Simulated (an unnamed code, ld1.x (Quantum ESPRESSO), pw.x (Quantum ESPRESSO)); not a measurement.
**magnesium (Mg): does the PAW potential hold in the solid?**

magnesium, PAW, made with ld1.x (Quantum ESPRESSO) 7.5 (PBE, scalar-relativistic). Core [Ne], reference 3s2 3p0. Waves: 3s (bound): rcut 2.30, rcutus 2.60 bohr; 3s channel at 0.3 Ry: rcut 2.30, rcutus 2.60 bohr; 3p (bound, empty): rcut 2.50, rcutus 3.00 bohr; 3p channel at 1.2 Ry: rcut 2.50, rcutus 3.00 bohr; 3d channel at 0.05 Ry: rcut 2.15, rcutus 2.50 bohr. Local part: all-electron potential smoothed inside 2.30 bohr (lloc = -1). Core correction: Bessel-smoothed model core inside 2.00 bohr. Augmentation charge: PSQ, radius 2.25 bohr.

Atomic tests: cutoffs needed: 6 Ry and 6 Ry (the cutoffs (Ry, on a coarse ladder) from which the occupation-weighted sum of valence levels, in a spherical-Bessel basis at the reference potential, stays within 10 and 1 mRy of its value at 400 Ry); ghost test: no extra level below or beside the all-electron valence levels (s, p, d, f tested) (spherical-Bessel basis up to 400 Ry, 20 bohr box); largest excitation error: -13 meV (all-electron minus pseudo) for 3s0 3p1, out of 5 test configurations.

Crystal test: fcc Mg in pw.x 7.5, no spin, 13³ k-points, Fermi–Dirac smearing 0.01 Ry, cutoffs 40/320 Ry. The reference is all-electron LAPW (unnamed code) with the same functional, mesh and smearing; V0 and B0 come from Birch–Murnaghan fits to the pressures at five volumes. Errors are pseudo minus all-electron; Δ is the rms difference of the E(V) curves that follow from these fits, minima aligned, over ±6 % about the mean V0. Mesh and smearing are coarse, so the numbers serve the comparison and aren't converged zero-temperature values; the lattice is a test structure that the element need not adopt.

All-electron: a0 = 4.524 Å (V0 = 23.15 Å³/atom), B0 = 35.0 GPa.

Question: How far does the potential miss the all-electron equation of state?

Answer: mean pressure error (GPa): +0.05; a0 (Å): 4.527; a0 error (%): +0.05; B0 error (%): +1.0; Δ (meV/atom): 0.3.

| V (Å³/atom) | P all-electron (GPa) | P pseudo (GPa) |
| --- | --- | --- |
| 22.038 | 1.91 | 1.99 |
| 22.618 | 0.86 | 0.92 |
| 23.198 | -0.07 | -0.02 |
| 23.778 | -0.88 | -0.85 |
| 24.358 | -1.60 | -1.58 |

Question: At the middle volume, how do free energy and pressure move when the wave cutoff is lowered (ecutrho held at 320 Ry)?

Answer:

| cutoff (Ry) | shift of F (meV/atom) | shift of P (GPa) |
| --- | --- | --- |
| 18 | +0.2 | -0.00 |
| 24 | +0.1 | +0.00 |
| 32 | +0.0 | +0.00 |

Input at the middle volume:

```
&control
  calculation='scf', prefix='x', pseudo_dir='./', outdir='./tmp', tstress=.true., disk_io='low'
/
&system
  ibrav=0, nat=1, ntyp=1, ecutwfc=40, ecutrho=320, nbnd=8,
  occupations='smearing', smearing='fd', degauss=0.01
/
&electrons
  conv_thr=1e-09, mixing_beta=0.4, electron_maxstep=70
/
ATOMIC_SPECIES
Mg 1.0 Mg.UPF
CELL_PARAMETERS angstrom
  0.00000000 2.26363734 2.26363734
  2.26363734 0.00000000 2.26363734
  2.26363734 2.26363734 0.00000000
ATOMIC_POSITIONS crystal
Mg 0.0000 0.0000 0.0000
K_POINTS automatic
13 13 13 0 0 0
```

```bash
pw.x < Mg.scf.in > Mg.scf.out
```

Lines of the output:

```
Message from routine setup:
     using ibrav=0 with symmetry is DISCOURAGED, use correct ibrav instead
     lattice parameter (alat)  =       6.0495  a.u.
     unit-cell volume          =     156.5479 (a.u.)^3
     number of electrons       =         2.00
     number of Kohn-Sham states=            8
     kinetic-energy cutoff     =      40.0000  Ry
     charge density cutoff     =     320.0000  Ry
     scf convergence threshold =      1.0E-09
     Exchange-correlation= SLA  PW   PBX  PBC
     number of k points=    84  Fermi-Dirac smearing, width (Ry)=  0.0100
     iteration #  1     ecut=    40.00 Ry     beta= 0.40
     total energy              =     -33.61656782 Ry
     estimated scf accuracy    <       0.00324926 Ry
     iteration #  2     ecut=    40.00 Ry     beta= 0.40
     total energy              =     -33.61652346 Ry
     estimated scf accuracy    <       0.00116038 Ry
     iteration #  3     ecut=    40.00 Ry     beta= 0.40
     total energy              =     -33.61653436 Ry
     estimated scf accuracy    <       0.00000089 Ry
     iteration #  4     ecut=    40.00 Ry     beta= 0.40
     total energy              =     -33.61653441 Ry
     estimated scf accuracy    <       0.00000009 Ry
     iteration #  5     ecut=    40.00 Ry     beta= 0.40
     the Fermi energy is     3.5344 ev
!    total energy              =     -33.61653442 Ry
     estimated scf accuracy    <          1.6E-10 Ry
     smearing contrib. (-TS)   =      -0.00202803 Ry
     The total energy is F=E-TS. E is the sum of the following terms:
     one-electron contribution =       1.41993478 Ry
     hartree contribution      =       0.00289759 Ry
     xc contribution           =      -1.85726696 Ry
     ewald contribution        =      -2.14363360 Ry
     one-center paw contrib.   =     -31.03643821 Ry
     convergence has been achieved in   5 iterations
          total   stress  (Ry/bohr**3)                   (kbar)     P=       -0.18
```

The run at the middle volume (84 k-points, 5 iterations) took about 4.6 s on one core of a shared host (Neoverse-V2, 96 threads, 742 GiB, load 67).
